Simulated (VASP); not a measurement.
# Fe: hyperfine tensors, 5 variants

Fe, Im-3m (no. 229), 1 atom in the cell. PBE, hyperfine tensors; PAW potentials Fe_sv (PBE set).

| Cell | Contact coupling of Fe (MHz) | Time (s) |
|---|---|---|
| strain = -0.02 | -52.8 | 73 |
| strain = -0.01 | -52.9 | 71 |
| as given | -53.0 | 40 |
| strain = 0.01 | -53.0 | 76 |
| strain = 0.02 | -53.1 | 66 |

Limits: The strain is along z alone, with the lattice in the plane and the fractional coordinates held; these potentials hold the 3s shell of Fe in the valence; contact fields depend strongly on where it sits.

## Input of the first row

INCAR:
```
ALGO = Normal ; EDIFF = 1E-7
ENCUT = 550 ; GGA = PE
ISMEAR = 1 ; ISPIN = 2
KPAR = 2 ; LASPH = T
LCHARG = F ; LHYPERFINE = T
LMAXMIX = 4 ; LORBIT = 11
LREAL = F ; LWAVE = F
MAGMOM = 3 ; NELM = 120
NGYROMAG = 1.3789 ; PREC = Accurate
SIGMA = 0.1
```

KPOINTS:
```
k-points
0
Gamma
  21 21 21
```

POSCAR:
```
Fe
1.0
   -1.4430000000      1.4430000000      1.4141400000
    1.4430000000     -1.4430000000      1.4141400000
    1.4430000000      1.4430000000     -1.4141400000
Fe
1
Direct
    0.0000000000      0.0000000000      0.0000000000
```

Commands:
```
cat potpaw_PBE.64/Fe_sv/POTCAR > POTCAR
mpirun -np 2 vasp_std > vasp.out
```

VASP 6.6.1 took 73 s on 2 cores (Intel Xeon 6975P-C (Granite Rapids)), a shared host.
